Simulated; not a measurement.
Steps from a short run of molecular dynamics on a 2×2×2 supercell (16 atoms) of GeSe (rocksalt), relaxed with r2SCAN; forces from PBEsol in a plane-wave code, 2×2×2 mesh, Fermi-Dirac smearing of 0.086 eV, a Nosé-Hoover thermostat at fixed volume, set at 1000 K. Computed, non-magnetic; the trajectory is short and the cell small, so nothing here is a converged average. The structure comes from a prototype and may be hypothetical.

Cell vectors in Å:
```
0.0000 5.6218 5.6218
5.6218 0.0000 5.6218
5.6218 5.6218 0.0000
```

Q: At 6 fs the positions in Å are
```
Ge  -0.006  -0.053  -0.005
Se   2.797   2.803   2.816
Ge   2.808   2.806   0.012
Se   5.609   5.658   2.795
Ge   2.812  -0.034   2.815
Se   5.642   2.803   5.624
Ge   5.640   2.846   2.804
Se   8.400   5.613   5.596
Ge   0.001   2.824   2.826
Se   2.822   5.631   5.627
Ge   2.794   5.629   2.841
Se   5.668   8.443   5.637
Ge   2.816   2.820   5.609
Se   5.617   5.619   8.416
Ge   5.596   5.652   5.612
Se   8.441   8.402   8.438
```
What are the forces, and how far does the free energy (smearing included) lie above that of step 0, with the atoms on their sites?

A: 1.6 meV an atom; forces in eV/Å:
```
Ge  -0.075   0.204   0.009
Se   0.052  -0.024  -0.025
Ge  -0.128   0.059   0.015
Se   0.084  -0.147   0.007
Ge  -0.051   0.096   0.109
Se   0.063   0.039  -0.024
Ge  -0.038  -0.035   0.126
Se   0.126   0.038   0.046
Ge   0.060   0.024  -0.103
Se  -0.102  -0.042  -0.093
Ge  -0.013  -0.066  -0.050
Se  -0.065  -0.052  -0.066
Ge   0.034  -0.079   0.014
Se   0.045   0.068   0.024
Ge   0.083  -0.174   0.029
Se  -0.074   0.089  -0.018
```

Q: At 9 fs the positions in Å are
```
Ge  -0.009  -0.079  -0.008
Se   2.791   2.799   2.819
Ge   2.807   2.804   0.017
Se   5.603   5.676   2.787
Ge   2.813  -0.050   2.818
Se   5.652   2.799   5.626
Ge   5.649   2.863   2.801
Se   8.384   5.609   5.583
Ge   0.002   2.831   2.834
Se   2.827   5.635   5.629
Ge   2.785   5.633   2.856
Se   5.692   8.448   5.645
Ge   2.819   2.824   5.603
Se   5.615   5.617   8.408
Ge   5.583   5.666   5.607
Se   8.445   8.387   8.440
```
What are the forces, and how far does the free energy (smearing included) lie above that of step 0, with the atoms on their sites?

A: 3.5 meV an atom; forces in eV/Å:
```
Ge  -0.112   0.311   0.014
Se   0.077  -0.034  -0.037
Ge  -0.191   0.088   0.020
Se   0.122  -0.222   0.010
Ge  -0.077   0.141   0.160
Se   0.089   0.060  -0.035
Ge  -0.054  -0.050   0.188
Se   0.190   0.055   0.064
Ge   0.088   0.035  -0.152
Se  -0.156  -0.062  -0.136
Ge  -0.017  -0.101  -0.069
Se  -0.096  -0.087  -0.097
Ge   0.055  -0.116   0.020
Se   0.064   0.100   0.036
Ge   0.126  -0.257   0.041
Se  -0.109   0.136  -0.028
```

Q: At 15 fs the positions in Å are
```
Ge  -0.015  -0.130  -0.013
Se   2.778   2.791   2.824
Ge   2.803   2.800   0.029
Se   5.591   5.712   2.772
Ge   2.814  -0.083   2.823
Se   5.673   2.791   5.628
Ge   5.667   2.897   2.795
Se   8.353   5.600   5.558
Ge   0.003   2.845   2.848
Se   2.837   5.643   5.633
Ge   2.768   5.640   2.886
Se   5.738   8.458   5.660
Ge   2.825   2.833   5.590
Se   5.611   5.614   8.391
Ge   5.558   5.695   5.597
Se   8.453   8.356   8.445
```
What are the forces, and how far does the free energy (smearing included) lie above that of step 0, with the atoms on their sites?

A: 9.3 meV an atom; forces in eV/Å:
```
Ge  -0.181   0.530   0.022
Se   0.126  -0.049  -0.059
Ge  -0.305   0.144   0.028
Se   0.185  -0.371   0.015
Ge  -0.127   0.224   0.254
Se   0.130   0.103  -0.055
Ge  -0.080  -0.073   0.310
Se   0.315   0.086   0.093
Ge   0.138   0.055  -0.242
Se  -0.265  -0.103  -0.216
Ge  -0.015  -0.173  -0.094
Se  -0.163  -0.174  -0.157
Ge   0.109  -0.183   0.033
Se   0.092   0.157   0.058
Ge   0.214  -0.408   0.058
Se  -0.173   0.234  -0.047
```

Q: At 18 fs the positions in Å are
```
Ge  -0.019  -0.154  -0.016
Se   2.771   2.787   2.827
Ge   2.801   2.798   0.035
Se   5.585   5.729   2.764
Ge   2.814  -0.099   2.827
Se   5.683   2.787   5.629
Ge   5.675   2.914   2.793
Se   8.338   5.596   5.545
Ge   0.004   2.852   2.855
Se   2.842   5.647   5.635
Ge   2.759   5.644   2.901
Se   5.761   8.462   5.668
Ge   2.828   2.837   5.584
Se   5.609   5.613   8.383
Ge   5.546   5.708   5.593
Se   8.457   8.342   8.447
```
What are the forces, and how far does the free energy (smearing included) lie above that of step 0, with the atoms on their sites?

A: 13.1 meV an atom; forces in eV/Å:
```
Ge  -0.214   0.641   0.025
Se   0.151  -0.053  -0.069
Ge  -0.355   0.171   0.030
Se   0.209  -0.444   0.016
Ge  -0.150   0.261   0.295
Se   0.143   0.125  -0.063
Ge  -0.091  -0.083   0.367
Se   0.377   0.099   0.105
Ge   0.159   0.063  -0.283
Se  -0.318  -0.124  -0.251
Ge  -0.009  -0.210  -0.103
Se  -0.199  -0.227  -0.183
Ge   0.141  -0.213   0.039
Se   0.100   0.183   0.068
Ge   0.258  -0.475   0.064
Se  -0.201   0.286  -0.057
```

Q: At 21 fs the positions in Å are
```
Ge  -0.023  -0.178  -0.019
Se   2.765   2.783   2.830
Ge   2.798   2.796   0.041
Se   5.580   5.745   2.756
Ge   2.814  -0.115   2.830
Se   5.694   2.783   5.630
Ge   5.684   2.931   2.791
Se   8.323   5.592   5.533
Ge   0.006   2.859   2.862
Se   2.846   5.651   5.636
Ge   2.751   5.647   2.915
Se   5.783   8.466   5.675
Ge   2.831   2.840   5.578
Se   5.607   5.613   8.375
Ge   5.534   5.721   5.588
Se   8.460   8.327   8.449
```
What are the forces, and how far does the free energy (smearing included) lie above that of step 0, with the atoms on their sites?

A: 17.4 meV an atom; forces in eV/Å:
```
Ge  -0.246   0.754   0.028
Se   0.175  -0.055  -0.079
Ge  -0.398   0.196   0.031
Se   0.228  -0.516   0.016
Ge  -0.172   0.296   0.330
Se   0.149   0.145  -0.071
Ge  -0.100  -0.090   0.420
Se   0.438   0.110   0.117
Ge   0.179   0.071  -0.319
Se  -0.370  -0.145  -0.281
Ge  -0.001  -0.248  -0.110
Se  -0.238  -0.285  -0.206
Ge   0.176  -0.239   0.045
Se   0.104   0.206   0.077
Ge   0.301  -0.536   0.069
Se  -0.225   0.338  -0.067
```

Q: At 27 fs the positions in Å are
```
Ge  -0.031  -0.223  -0.024
Se   2.754   2.775   2.834
Ge   2.791   2.794   0.053
Se   5.570   5.777   2.740
Ge   2.813  -0.146   2.838
Se   5.716   2.776   5.632
Ge   5.701   2.965   2.789
Se   8.296   5.584   5.508
Ge   0.009   2.873   2.874
Se   2.853   5.658   5.638
Ge   2.733   5.652   2.944
Se   5.828   8.474   5.689
Ge   2.839   2.846   5.566
Se   5.604   5.612   8.359
Ge   5.511   5.745   5.579
Se   8.466   8.300   8.453
```
What are the forces, and how far does the free energy (smearing included) lie above that of step 0, with the atoms on their sites?

A: 27.0 meV an atom; forces in eV/Å:
```
Ge  -0.307   0.979   0.032
Se   0.224  -0.055  -0.098
Ge  -0.461   0.240   0.029
Se   0.252  -0.656   0.014
Ge  -0.208   0.357   0.382
Se   0.142   0.180  -0.082
Ge  -0.113  -0.103   0.515
Se   0.556   0.127   0.142
Ge   0.210   0.082  -0.380
Se  -0.466  -0.187  -0.327
Ge   0.022  -0.322  -0.123
Se  -0.327  -0.413  -0.243
Ge   0.252  -0.283   0.058
Se   0.101   0.245   0.095
Ge   0.383  -0.638   0.074
Se  -0.263   0.446  -0.089
```

Timing: the PBEsol dynamics run behind this (16 atoms in its input) took 2.9 min of wall time on 4 threads of Arm Neoverse N1, with a peak memory of 1.6 GiB. The command was `dft run input.yaml --threads 4 --pin off --max-ram 3686MiB --backend cpu --events-out ev --progress --plain --runs-dir out`. The host was shared, and the program was a development build.
